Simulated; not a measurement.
Structure search for NaTa₃O₃

Computed with an electronic-structure code, DFT PBE, scalar-relativistic, plane waves, PAW. All cells share a 420 eV cutoff and Γ-centred k meshes spaced at most about 0.3 Å⁻¹ (about 0.25 or finer for metals, 2π included). No spin polarisation.

The zero of energy is the elements' standard structures at the same level (O₂ as a molecule); no fitted shifts are applied.

These are static total energies at zero pressure. The comparison covers the computed candidates alone. Spin–orbit coupling, which can matter for Ta, is left out.

Invented guesses were relaxed alike, and ends that match in structure were merged. ΔE counts from the first row. Coordination counts O atoms around Na and Ta (those within 1.25 times the shortest such distance or 1.15 times the sum of covalent radii; a plus sign parts nearer from farther groups; a slash parts the counts of unlike sites). The ends were matched against large subsets of the Crystallography Open Database and the Materials Project, so a missing match doesn't prove that a structure is unreported.

| # | reached from | type and space group | atoms | Å³/atom | coordination | ΔE (meV/atom) | gap on mesh (eV) | in databases |
| --- | --- | --- | --- | --- | --- | --- | --- | --- |
| 1 | a cell proposed by chemical analogy | P3m1 (No. 156) | 7 | 12.6 | Na 6, Ta 3/6 | 0 | 0.00 | no match |
| 2 | LiCu3O3 type (Pm-3m) | Pm-3m (No. 221) | 7 | 11.9 | Na 6, Ta 4 | 138 | 0.00 | no match |
| 3 | a cell proposed by chemical analogy | I4mm (No. 107) | 7 | 12.2 | Na 4+1, Ta 4/5 | 250 | 0.00 | no match |

The lowest: Space group P3m1 (No. 156), trigonal, a = 2.926 Å, c = 11.848 Å. Na has 6 O at 2.33–2.44 Å, 6 Na at 2.93 Å and 2 Ta at 2.98–3.08 Å; Ta on its first site has 3 O at 2.56 Å and 9 Ta at 2.93–3.03 Å; Ta on its second site is surrounded by 6 O at 2.15–2.16 Å, 6 Ta at 2.93 Å and 1 Na at 3.08 Å; Ta on its third site is surrounded by 3 O at 2.18 Å, 9 Ta at 2.93–3.03 Å and 1 Na at 2.98 Å; O on its first site has 3 Ta at 2.16 Å and 3 Ta at 2.56 Å; 2 more sites not described. Its energy over the elements is −1.58 eV/atom. It lies below the elements, which doesn't yet make it stable against other compounds or structures. An observed structure of this formula, if there is one, may be missing.

```
Na Ta O
1.0
     2.92633    0.00000    0.00000
    -1.46317    2.53428    0.00000
     0.00000    0.00000   11.84788
Na Ta O
1 3 3
Direct
  0.00000 0.00000 0.99501
  0.66667 0.33333 0.45922
  0.00000 0.00000 0.73486
  0.00000 0.00000 0.24676
  0.33333 0.66667 0.62104
  0.33333 0.66667 0.84659
  0.66667 0.33333 0.13052
```

The second: Space group Pm-3m (No. 221), cubic, a = 4.364 Å. Na is surrounded by 6 O at 2.18 Å and 12 Ta at 3.09 Å; around Ta lie 4 O at 2.18 Å, 4 Na at 3.09 Å and 8 Ta at 3.09 Å; O has 2 Na at 2.18 Å and 4 Ta at 2.18 Å. Counting O atoms around Na and Ta, the first has Na 6, Ta 3/6 and the second has Na 6, Ta 4. Cells relaxed within their symmetry can be saddle points.

```
CELL_PARAMETERS angstrom
4.36358 0.00000 0.00000
0.00000 4.36358 0.00000
0.00000 0.00000 4.36358
ATOMIC_POSITIONS crystal
Na 0.50000 0.50000 0.50000
Ta 0.00000 0.50000 0.00000
Ta 0.00000 0.00000 0.50000
Ta 0.50000 0.00000 0.00000
O 0.50000 0.00000 0.50000
O 0.50000 0.50000 0.00000
O 0.00000 0.50000 0.50000
```

Some candidate types were left out of the draw beforehand, so a known form may be missing.
